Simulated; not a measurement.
TiTe:

```xyz
2
Lattice="3.6311 0.0000 0.0000 0.0000 3.6311 0.0000 0.0000 0.0000 3.6311" Properties=species:S:1:pos:R:3 pbc="T T T"
Ti    0.0000    0.0000    0.0000
Te    1.8155    1.8155    1.8155
```

The cell comes from a database or a generator and needn't be the stable form of this composition.

```yaml
Program: an electronic-structure code
Task: relaxation of cell and atoms
Functional: HSEsol
Potentials_or_basis: built-in PAW
Cutoff: "420 eV (not typed: the program's choice for these potentials)"
k_mesh: 4 × 4 × 4
Occupations: fermi-dirac, width 0.05 eV
Spin: no spin polarisation
```

At the start: volume 23.94 Å³/atom.

Question: Where does the relaxation end?

Answer: It ends after 6 steps and the volume is 19.01 Å³/atom (-20.6 %); space group Pm-3m (No. 221, to 0.05 Å).

The path:
| step | energy change (eV) | largest force (eV/Å) | volume (Å³) |
| --- | --- | --- | --- |
| 1 | 0.0000 | 0.0000 | 47.88 |
| 2 | -0.5156 | 0.0000 | 41.21 |
| 3 | -0.5682 | 0.0000 | 36.26 |
| 4 | -0.5988 | 0.0000 | 38.28 |
| 5 | -0.5995 | 0.0000 | 38.02 |
| 6 | -0.5973 | 0.0000 | 38.02 |

Final structure:
```
Ti Te
1.0
     3.36256    0.00000    0.00000
     0.00000    3.36256    0.00000
     0.00000    0.00000    3.36256
Ti Te
1 1
Direct
  0.00000 0.00000 0.00000
  0.50000 0.50000 0.50000
```

Caveat: the k mesh is coarse (spacing up to 0.43 Å⁻¹), so the values aren't converged, least of all with exact exchange; the volume moved by over 15 %; the plane-wave basis is chosen anew once the cell has moved, so the energies of steps on either side of that aren't comparable; the PAW data sets come from PBE, with cores solved anew for the run's functional, which leaves a small shift of forces and pressure.

The HSEsol cell relaxation behind this (2 atoms in its input) took 37 s on one NVIDIA H100 GPU, with 2 threads of AMD EPYC 7R13 (Zen 3). The host was shared with other jobs. The program was a development build.
